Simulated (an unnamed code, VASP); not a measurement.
One calculation of NaCl, two programs

```xyz
4
Lattice="3.4439 0.0000 0.0000 -1.7219 2.9825 0.0000 0.0000 0.0000 8.6137" Properties=species:S:1:pos:R:3 pbc="T T T"
Na    1.7219    0.9942    7.3464
Na    0.0000    1.9883    1.2673
Cl    0.0000    0.0000    5.7918
Cl    0.0000    0.0000    2.8218
```

Alike in both runs: task relaxation of cell and atoms; functional PBE; dispersion D3(BJ); k mesh 6 × 6 × 2; occupations gaussian, width 0.1 eV; no spin polarisation.

```csv
,VASP,unnamed code
version,VASP 6.6.1,unnamed code
potentials or method,"VASP PAW PBE potentials, release 64 (Na_pv, Cl)","scalar-relativistic, plane waves, PAW"
plane-wave cutoff (eV),600,420
valence electrons in the cell,28,32
```

The unnamed code gave:

```
gap on the k mesh at the Fermi level, each at its own relaxed structure (eV) : 3.88
relaxed volume (Å³/atom)                                                     : 34.31
relaxed cell length with the largest relative difference (Å)                 : 7.799
energy change over the relaxation (meV/atom)                                 : -777
```

**Question.** Estimate VASP's values.

**Answer.** gap on the k mesh at the Fermi level, each at its own relaxed structure (eV): 4.00; relaxed volume (Å³/atom): 34.95; relaxed cell length with the largest relative difference (Å): 8.019; energy change over the relaxation (meV/atom): -770.

The two sets of potentials don't hold the same shells in valence.

Caveats: the volume moved by over 15 % (VASP). A k mesh can miss the band edges.

Time and hardware:

- unnamed code: 17 s of wall time on 1 thread of an Intel Xeon Platinum 8488C (Sapphire Rapids), started by `dft run input.yaml --threads 1 --pin off --max-ram 2048MiB --backend cpu --events-out ev --progress --plain --runs-dir out`.

Each time is that of a single run on a shared host, so it is rough. The unnamed code's time covers its whole relaxation, of 14 steps. The unnamed code was a development build.
